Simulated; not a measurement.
Level of theory: DFT PBE, scalar-relativistic, plane waves, PAW. All cells share a 420 eV cutoff and Γ-centred k meshes spaced about 0.3 Å⁻¹ or finer (0.25 for metals, 2π included). Collinear spin where magnetic atoms keep a moment.

These relaxed cells of MnRuN2 both derive from the zinc-blende structure, more or less distorted, and differ in how Mn and Ru are arranged on its sites.

Cell 1. (ferromagnetic moments up to 0.6 μB)

```
CELL_PARAMETERS angstrom
3.00864 0.00000 0.00000
0.00000 3.00864 0.00000
0.00000 0.00000 4.67858
ATOMIC_POSITIONS crystal
Mn 0.00000 0.00000 0.00000
Ru 0.50000 0.50000 0.50000
N 0.00000 0.50000 0.21727
N 0.50000 0.00000 0.78273
```

Cell 2. (ferromagnetic moments up to 0.4 μB)

```
CELL_PARAMETERS angstrom
-2.21142 2.21142 4.34848
2.21142 -2.21142 4.34848
2.21142 2.21142 -4.34848
ATOMIC_POSITIONS crystal
Mn 0.00000 0.00000 0.00000
Mn 0.75000 0.25000 0.50000
Ru 0.50000 0.50000 0.00000
Ru 0.25000 0.75000 0.50000
N 0.65841 0.62500 0.53341
N 0.09159 0.12500 0.46659
N 0.37500 0.90841 0.03341
N 0.87500 0.34159 0.96659
```

**Question.** Which of the two orders is favoured, and by what margin per atom?

**Answer.** Cell 1 (P-4m2) is lower; cell 2 (I-42d) lies 17 meV/atom higher. Cell 1, 10.6 Å³/atom, no gap on its mesh: Mn has 4 N at 1.82 Å; Ru has 4 N at 2.00 Å; N is surrounded by 2 Mn at 1.82 Å and 2 Ru at 2.00 Å. Cell 2, 10.6 Å³/atom, no gap on its mesh: Mn is surrounded by 4 N at 1.82 Å, 4 Mn at 3.10 Å and 8 Ru at 3.10–3.13 Å; Ru is surrounded by 4 N at 1.99 Å, 4 Ru at 3.10 Å and 8 Mn at 3.10–3.13 Å; around N lie 2 Mn at 1.82 Å and 2 Ru at 1.99 Å.

For metals, differences of a few meV/atom aren't resolved. The magnetic state reached may not be the lowest. Cells relaxed within their symmetry can be saddle points. Other orderings may lie lower. Some candidate types were left out of the draw beforehand, so a known form may be missing.

Wall time of the runs, where recorded: PBE cell relaxation (2 runs, 4 to 8 atoms), 8.4 to 13 min each on one thread; PBE phonon run, 19 min on 3 threads. They ran on Intel Xeon at 2.7 GHz. Launch command of the longest: `dft run input.yaml --threads 3 --pin off --max-ram 7680MiB --backend cpu --events-out ev --progress --plain --runs-dir out`. Each time covers all that its run computed. The hosts were shared with other jobs. The program was a development build.
